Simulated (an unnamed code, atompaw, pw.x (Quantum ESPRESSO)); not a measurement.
**From atom to crystal: PAW (atompaw) potential for zirconium**

* Element: zirconium (Zr)
* Generator: atompaw 4.2.0.5
* Type: PAW
* Functional: PBEsol
* Relativity: scalar-relativistic
* Frozen core: [Kr]
* Valence charge: 4
* Reference configuration: 4d2 5s2 5p0
* Partial waves: 5s (bound): rc 2.72 bohr; 5s channel at 3.3 Ry: rc 2.72 bohr; 5p (bound, empty): rc 2.72 bohr; 5p channel at 2.95 Ry: rc 2.72 bohr; 4d (bound): rc 2.72 bohr; 4d channel at 0.55 Ry: rc 2.72 bohr
* Local potential: bessel scheme, radius 2.54 bohr
* Core correction: smooth core density matched at 2.18 bohr
* Augmentation charge: sinc compensation charge, radius 2.22 bohr; PAW radius 2.72 bohr; waves and projectors: custom rrkj gramschmidtortho

Crystal test: bcc Zr in pw.x 7.5, no spin, 13³ k-points, Fermi–Dirac smearing 0.01 Ry, cutoffs 40/400 Ry. The reference is all-electron LAPW (unnamed code) with the same functional, mesh and smearing; V0 and B0 come from Birch–Murnaghan fits to the pressures at five volumes. Errors are pseudo minus all-electron; Δ is the rms difference of the E(V) curves that follow from these fits, minima aligned, over ±6 % about the mean V0. Mesh and smearing are coarse, so the numbers serve the comparison and aren't converged zero-temperature values; the lattice is a test structure that the element need not adopt.

| V (Å³/atom) | P all-electron (GPa) | P pseudo (GPa) |
| --- | --- | --- |
| 21.067 | 4.13 | 5.35 |
| 21.622 | 1.50 | 2.47 |
| 22.176 | -0.86 | -0.11 |
| 22.730 | -2.98 | -2.43 |
| 23.285 | -4.88 | -4.52 |

All-electron: a0 = 3.529 Å (V0 = 21.97 Å³/atom), B0 = 92.2 GPa.

Pseudopotential: mean pressure error (GPa): +0.77; a0 (Å): 3.538; a0 error (%): +0.28; B0 error (%): +6.5; Δ (meV/atom): 4.0. The logarithmic derivative shows an extra or strongly shifted pseudo pole above the reference energy (p near 0.45 Ry).

**Question.** At the middle volume, how do free energy and pressure move when the wave cutoff is lowered (ecutrho held at 400 Ry)?

**Answer.**

```
cutoff (Ry)  shift of F (meV/atom)  shift of P (GPa)
         18                  +34.3             -0.50
         24                   +3.3             -0.02
         32                   +1.3             -0.04
```

The run at the middle volume (84 k-points, 11 iterations) took about 23 s on one core of a shared host (Intel(R) Xeon(R) Platinum 8488C, 96 threads, 372 GiB, load 68).
